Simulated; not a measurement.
Trial structure of SnO, not yet relaxed:

```cif
data_structure
_symmetry_space_group_name_H-M 'P 1'
_symmetry_Int_Tables_number 1
_cell_length_a 3.6720
_cell_length_b 3.6720
_cell_length_c 3.6720
_cell_angle_alpha 90.000
_cell_angle_beta 90.000
_cell_angle_gamma 90.000
_cell_volume 49.51
loop_
_atom_site_label
_atom_site_type_symbol
_atom_site_fract_x
_atom_site_fract_y
_atom_site_fract_z
_atom_site_occupancy
Sn1 Sn 0.50000 0.50000 0.50000 1
O1 O 0.00000 0.00000 0.00000 1
```

Method: DFT PBE, scalar-relativistic, plane waves, PAW. Plane waves to 420 eV, a k mesh through Γ of 6×6×6 on the computed 2-atom cell and Gaussian smearing (0.10 eV); no spin polarisation.

The zero of energy is the elements' standard structures at the same level (O₂ as a molecule); no fitted shifts are applied. The references include grey tin.

Q: What does a single point on this coarse mesh give?

A: The pressure is -15.8 GPa (it wants to contract), the largest force is 0.00 eV/Å (symmetry fixes the atoms), and the energy is +0.23 eV/atom against the elements. The shortest distance is 3.18 Å.

Q: Is it a good guess?

A: A rough one: relaxing gains about 0.72 eV/atom (the start's value is from the coarse mesh, so the gain is rough) in 11 ionic steps and ends at −0.49 eV/atom on the finer mesh. The symmetry stays Pm-3m (No. 221). The end has the caesium chloride type. The volume per atom shrinks by 38.0 %, from 24.8 to 15.4 Å³. The shortest distance goes from 3.18 Å (Sn–O) to 2.71 Å (Sn–O). Conventional cell: a = 3.131 Å. Around Sn lie 8 O at 2.71 Å and 6 Sn at 3.13 Å; O has 8 Sn at 2.71 Å and 6 O at 3.13 Å.

The last run used an 18×18×18 mesh for its 2-atom cell and Gaussian smearing of 0.10 eV. The relaxation can't lower the symmetry of the start, and the grade says only how near the guess is to its own end. A structure relaxed within its symmetry needn't be a true minimum. Another cell of SnO relaxed alike, in F-43m, lies 0.31 eV/atom lower, so this cell isn't the stable form at this level.

Wall times with 2 atoms in the input, where recorded: PBE single point, 0.9 s; PBE cell relaxation (4 runs), 4.7 to 33 s each. They ran on one thread of Arm Neoverse V2. Launch command: `dft run input.yaml --threads 1 --pin off --max-ram 2048MiB --backend cpu --events-out ev --progress --plain --runs-dir out`. This isn't a like-for-like benchmark. The hosts were shared, so the times are rough. The program was a development build.
